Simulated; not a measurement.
## Relaxing gallium (diamond)

These are results of DFT, PBEsol, plane waves (420 eV) with PAW, scalar-relativistic, not measurements. The PAW files were generated under PBE, with cores re-solved for the functional.

k-point mesh 9×9×9, Fermi-Dirac smearing 0.1 eV, no spin polarisation. Cell and atoms relax.

Starting structure:

```yaml
crystal:
  lattice:
    - [0.0, 2.9796103622, 2.9796103622]
    - [2.9796103622, 0.0, 2.9796103622]
    - [2.9796103622, 2.9796103622, 0.0]
  atoms:
    - { symbol: Ga, position: [0.125, 0.125, 0.125] }
    - { symbol: Ga, position: [0.875, 0.875, 0.875] }
hamiltonian:
  xc: pbesol
  pseudopotentials:
    kind: paw
    paw:
      Ga: "pseudopotentials/Ga.paw"
basis:
  ecutwfc: 420
  fft_grid_basis: typed
kpoints:
  mp_grid: { grid: [9, 9, 9], shift: [0, 0, 0] }
magnetization:
  spin_polarized: false
scf:
  occupations: { method: fermi_dirac, width: 0.1 }
relax:
  max_steps: 60
  f_tol: 0.01
  cell: {}
```

What cell does the relaxation end in?

Fd-3m with a = 5.757 Å; 23.86 Å³ per atom against 26.45 at the start (-9.8 %).

How much energy does the relaxation gain?

30.7 meV per atom.

Path of the relaxation (the plane waves are chosen anew near the end, which can shift the energy a little):

```csv
step,E − E(final) (meV/atom),V (Å³/atom),P (GPa),max force (eV/Å)
0,30.74,26.453,-3.45,0.000
1,3.23,24.683,-1.34,0.000
2,-0.33,23.682,0.32,0.000
3,-0.47,23.856,0.00,0.000
4,0.00,23.856,0.00,0.000
```

Run time: the PBEsol relaxation behind this (2 atoms in its input) took 3.8 s of wall time on 2 threads of Arm Neoverse V1. The host was shared with other jobs. The program was a development build.
